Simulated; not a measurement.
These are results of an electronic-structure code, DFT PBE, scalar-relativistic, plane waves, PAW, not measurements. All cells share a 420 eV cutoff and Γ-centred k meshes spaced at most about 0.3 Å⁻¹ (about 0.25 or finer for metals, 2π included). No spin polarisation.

Each guess is relaxed in cell and atoms at zero pressure, on a coarse mesh first where it starts far from rest and then on a converged one. The steps can't lower the symmetry of the start, but it can rise. Energies are static (0 K, no zero-point motion).

Two unrelaxed guesses for Al₃O₂:

A.

Space group R-3m:H (No. 166). a = 4.434 Å, b = 4.434 Å, c = 14.120 Å, α = 90.00°, β = 90.00°, γ = 120.00°
| atom | site | symmetry | x | y | z |
| --- | --- | --- | --- | --- | --- |
| Al | 6c | 3m | 0.6667 | 0.3333 | 0.9311 |
| Al | 3a | -3m | 0.0000 | 0.0000 | 0.0000 |
| O | 6c | 3m | 0.3333 | 0.6667 | 0.8630 |

B.

Space group Pmmm (No. 47). a = 3.621 Å, b = 4.455 Å, c = 5.371 Å, α = 90.00°, β = 90.00°, γ = 90.00°
| atom | site | symmetry | x | y | z |
| --- | --- | --- | --- | --- | --- |
| Al | 1c | mmm | 0.0000 | 0.0000 | 0.5000 |
| Al | 1b | mmm | 0.5000 | 0.0000 | 0.0000 |
| Al | 1a | mmm | 0.0000 | 0.0000 | 0.0000 |
| O | 1h | mmm | 0.5000 | 0.5000 | 0.5000 |
| O | 1d | mmm | 0.5000 | 0.0000 | 0.5000 |

Question: Do they relax into the same structure? If not, which is lower?

Answer: No. A ends lower, by 0.96 eV/atom. A: R-3m at 16.0 Å³/atom → R-3m at 15.6 Å³/atom; B: Pmmm at 17.3 Å³/atom → P4/mmm at 16.9 Å³/atom. Counting O atoms around Al (those within 1.25 times the shortest such distance or 1.15 times the sum of covalent radii; the shortest distance is added where it is long for a bond; a slash parts the counts of unlike sites), the end of A has Al 1/6 from 2.5 Å and the end of B has Al 2 from 2.4 Å/4+8 from 3.4 Å. End of A. Conventional cell: a = 4.261 Å, c = 14.868 Å. Al on a site of symmetry 3m is surrounded by 1 O at 1.80 Å, 1 Al at 2.51 Å, 3 O at 2.54 Å and 3 Al at 2.75 Å; around Al on a site of symmetry -3m lie 6 O at 2.53 Å and 6 Al at 2.75 Å; O is surrounded by 1 Al at 1.80 Å and 6 Al at 2.53–2.54 Å. End of B. Conventional cell: a = 4.800 Å, c = 3.671 Å. Around Al on a site of symmetry mmm lie 2 Al at 2.40 Å and 2 O at 2.40 Å; Al on a site of symmetry 4/mmm is surrounded by 4 Al at 2.40 Å; O on its first site is surrounded by 2 O at 1.84 Å; 1 more site not described.

Ends held by symmetry can be saddle points. Neither end is the lowest form computed: that has space group P-3m1 (No. 164) and lies 1.22 eV/atom below the better end. In R-3m, P4/mmm an odd number of electrons in the primitive cell allows no gap without spin; a larger cell or a magnetic state could open one. Some candidate types were left out of the draw beforehand, so a known form may be missing.
